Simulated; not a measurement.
## Structures of Os3Cl: which is lowest?

Plane-wave DFT with scalar-relativistic PAW potentials, cutoff 420 eV, Γ-centred meshes chosen by cell and gap, Gaussian smearing with energies taken to zero width. Every cell was relaxed (cell and atoms) in a run of its own, within the symmetry of its start. Functional: PBE.

Relaxed structures (starts from databases or built by putting these elements on another compound's sites):
A. Fm-3m, 4 atoms in the computed cell, a = 6.196 Å; sites (symmetry × multiplicity) Os -43m × 8 + m-3m × 4, Cl m-3m × 4; start: built
B. Pm-3m, 4 atoms in the computed cell, a = 3.908 Å; sites (symmetry × multiplicity) Os 4/mm.m × 3, Cl m-3m × 1; start: built

**Question.** Rank them by energy. Could pressure change the order?

**Answer.**
| structure | group | E − E(lowest) (meV/atom) | V (Å³/atom) | gap on mesh (eV) |
| --- | --- | --- | --- | --- |
| A | Fm-3m | 0.0 | 14.87 | 0.00 |
| B | Pm-3m | 497 | 14.92 | 0.00 |

A is lowest, 497 meV/atom under B. The lowest is also the densest of these, so pressure wouldn't bring one of the others in at first order. Other structures may lie lower than all of these, and vibrations aren't counted.

Spin-orbit coupling is left out, which matters for the bands of heavy elements. Spin polarisation was left out, and a magnetic state may lie lower.

Of two timed runs behind this (PBE cell relaxation; inputs of 4 atoms), the shorter took 43 s of wall time and the longer 53 s, on one thread of Intel Xeon Platinum 8259CL (Skylake/Cascade Lake). Launch command: `dft run input.yaml --threads 1 --pin off --max-ram 2560MiB --backend cpu --events-out ev --progress --plain --runs-dir out`. The hosts were shared, and the program was a development build.
